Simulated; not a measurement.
# ThSb (zincblende): other levels of theory at one geometry

One table from this session's results is given with a row withheld; the runs are named, their logs left out.

Program: an electronic-structure code. Level of theory: DFT at several levels, plane waves, PAW. These are calculated values, not measurements.

## The system as given

It takes space group F-43m (No. 216, cubic). The conventional cell has a = 7.083 Å, b = 7.083 Å, c = 7.083 Å, α = 90.00°, β = 90.00°, γ = 90.00°. Th (site symmetry -43m) is surrounded by 4 Sb at 3.07 Å. Around Sb (site symmetry -43m) lie 4 Th at 3.07 Å.

Coordinates:

```cif
data_structure
_symmetry_space_group_name_H-M 'F-43m'
_symmetry_Int_Tables_number 216
_cell_length_a 7.0833
_cell_length_b 7.0833
_cell_length_c 7.0833
_cell_angle_alpha 90.000
_cell_angle_beta 90.000
_cell_angle_gamma 90.000
_cell_volume 355.39
loop_
_atom_site_label
_atom_site_type_symbol
_atom_site_symmetry_multiplicity
_atom_site_Wyckoff_symbol
_atom_site_fract_x
_atom_site_fract_y
_atom_site_fract_z
_atom_site_occupancy
Th1 Th 4 a 0.00000 0.00000 0.00000 1
Sb1 Sb 4 d 0.25000 0.25000 0.75000 1
```

This cell comes from an earlier session at PBE: 44.424 Å³/atom at 0.00 GPa, on a 8×8×8 mesh, no gap.

Levels to run: PBE+SOC; r²SCAN; PBEsol; LDA; HSE06. Hardware: 2 threads of an x86-64 CPU, shared host.

The first run:

The input, input.yaml:

```yaml
crystal:
  lattice:
    - [0.0, 3.5416512445, 3.5416512445]
    - [3.5416512445, 0.0, 3.5416512445]
    - [3.5416512445, 3.5416512445, 0.0]
  atoms:
    - { symbol: Th, position: [0.0, 0.0, 0.0] }
    - { symbol: Sb, position: [0.25, 0.25, 0.25] }
basis:
  ecutwfc: 420
  ecutrho_ratio: 4
kpoints:
  mp_grid: { grid: [8, 8, 8] }
hamiltonian:
  xc: pbe
scf:
  occupations: { method: gaussian, width: 0.05 }
output:
  forces: true
  stress: true
  eigenvalues: true
  populations: true
  hubbard: { sites: [{ species: Th, l: f }] }
  dos: { projected: true, de: 0.02 }
magnetization:
  noncollinear: true
  spin_orbit: true
```

Among the steps run: PBE+SOC; r²SCAN; PBEsol; LDA; HSE06.

One of the session's tables, all rows but one given; the rest of the session is left out.

| level | pressure (GPa) |
| --- | --- |
| PBE | 0.0 |
| LDA | -2.7 |
| PBEsol | -1.8 |
| PBE+SOC | 0.0 |
| r²SCAN | -0.2 |
| HSE06 | ? |

**Question.** Estimate the row for HSE06.

The run gave: pressure (GPa): -0.6. In the column «pressure (GPa)» it lies between PBEsol (-1.8) and r²SCAN (-0.2).

The pressure runs from -2.7 GPa (LDA) to 0.0 GPa (PBE); a negative pressure means that level wants a smaller cell, a positive one a larger cell. Total energies of different levels have different zeros and can't be compared.

Limits of these values: Warnings in the runs' records: filled band counts differ across k points, stress scf threshold loose, stress exchange threshold loose.

Wall times with 2 atoms in the input: LDA single point, 3.8 s; PBEsol single point, 3.9 s; r2SCAN single point, 8.6 s; PBE single point with spin-orbit coupling, 21 s; PBE single point, 23 s; HSE06 single point, 3.6 min. They ran on 2 threads of Arm Neoverse V1 (where recorded). This isn't a like-for-like benchmark. Some machines were shared with other jobs. The program was a development build.
